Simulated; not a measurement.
Computed with DFT PBE, scalar-relativistic, plane waves, PAW. Cutoff 420 eV, Γ-centred 12×12×6 mesh (4-atom cell), Gaussian smearing of 0.02 eV, no spin polarisation.

The zero of energy is the elements' standard structures at the same level (N₂ as a molecule); no fitted shifts are applied.

Question: Find a candidate trigonal wide-gap insulator made of Al, N and Sc, with a gap near 3.2 eV, a formation energy near −1.41 eV/atom and a density near 3.31 g/cm³, in a cell of 4 atoms.

Answer: ScAlN2, space group P3m1 (No. 156). Sc has 3 N at 2.03 Å, 1 N at 2.16 Å, 1 N at 3.03 Å and 6 Al at 3.18–3.29 Å; Al has 4 N at 1.89–1.99 Å, 6 Sc at 3.18–3.29 Å and 1 N at 3.30 Å; N on its first site is surrounded by 3 Al at 1.99 Å and 1 Sc at 2.16 Å; N on its second site is surrounded by 1 Al at 1.89 Å and 3 Sc at 2.03 Å.

Space group P3m1 (No. 156). a = 3.340 Å, b = 3.340 Å, c = 5.196 Å, α = 90.00°, β = 90.00°, γ = 120.00°
```tsv
atom	site	symmetry	x	y	z
Sc	1a	3m.	0.0000	0.0000	0.5485
Al	1b	3m.	0.3333	0.6667	0.0612
N	1a	3m.	0.0000	0.0000	0.9648
N	1b	3m.	0.3333	0.6667	0.4255
```

The volume per atom is 12.55 Å³, the density is 3.31 g/cm³ and the energy over the elements is −1.413 eV/atom. The gap on the 12×12×6 mesh of the 4-atom cell is 3.16 eV.

It was reached by relaxing an invented guess, and it needn't be the stable form of this composition. Other answers may fit too; this one was computed.

Kohn–Sham gaps at this level usually fall short of measured ones. This cell was reached by moving the atoms of another relaxed cell at random and relaxing again, last within the group found; it had no such test of its own.

Wall-clock times with 4 atoms in the input, where recorded: PBE single point, 6.8 s; PBE cell relaxation (2 runs), 45 s to 1.9 min each. They ran on one thread of Intel Xeon at 2.5 GHz (Skylake/Cascade Lake). Launch command: `dft run input.yaml --threads 1 --pin off --max-ram 2560MiB --backend cpu --events-out ev --progress --plain --runs-dir out`. The times give a sense of scale, and aren't a controlled comparison. The hosts were shared with other jobs. The program was a development build.
